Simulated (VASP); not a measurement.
BF3, 24 atoms in the cell. The cell holds a amorphous, 24 atoms: a = 7.804 Å, b = 7.804 Å, c = 7.804 Å, α = 90.00°, β = 90.00°, γ = 90.00°. The cell was built by a generator and needn't be a form met in nature.

```yaml
Program: VASP 6.6.1
Task: single point
Functional: PBE
Dispersion: D3(BJ)
Potentials_or_basis: VASP PAW PBE potentials, release 64 (B, F)
Cutoff: 520 eV
k_mesh: 1 × 1 × 1
Occupations: fermi-dirac, width 0.02 eV
Spin: no spin polarisation
Dipole_correction: no
Further_INCAR_settings: LREAL = Auto; ALGO = Normal; EDIFF = 1e-07; NBANDS = 90
```

Potentials or basis: VASP PAW PBE potentials, release 64 (B, F).

Launch:

```console
$ cat potpaw_PBE.64/B/POTCAR potpaw_PBE.64/F/POTCAR > POTCAR
$ mpirun -np 1 vasp_gam > vasp.out
```

Hardware: 1 thread of Intel(R) Xeon(R) 6975P-C (Granite Rapids) (shared host).

Question: How long does it take, and how much memory?

Answer: Run time: 40 s on 1 thread of Intel(R) Xeon(R) 6975P-C (Granite Rapids), on a shared host, peak memory 0.43 GiB. Counts: scf iterations 17, k points 1.
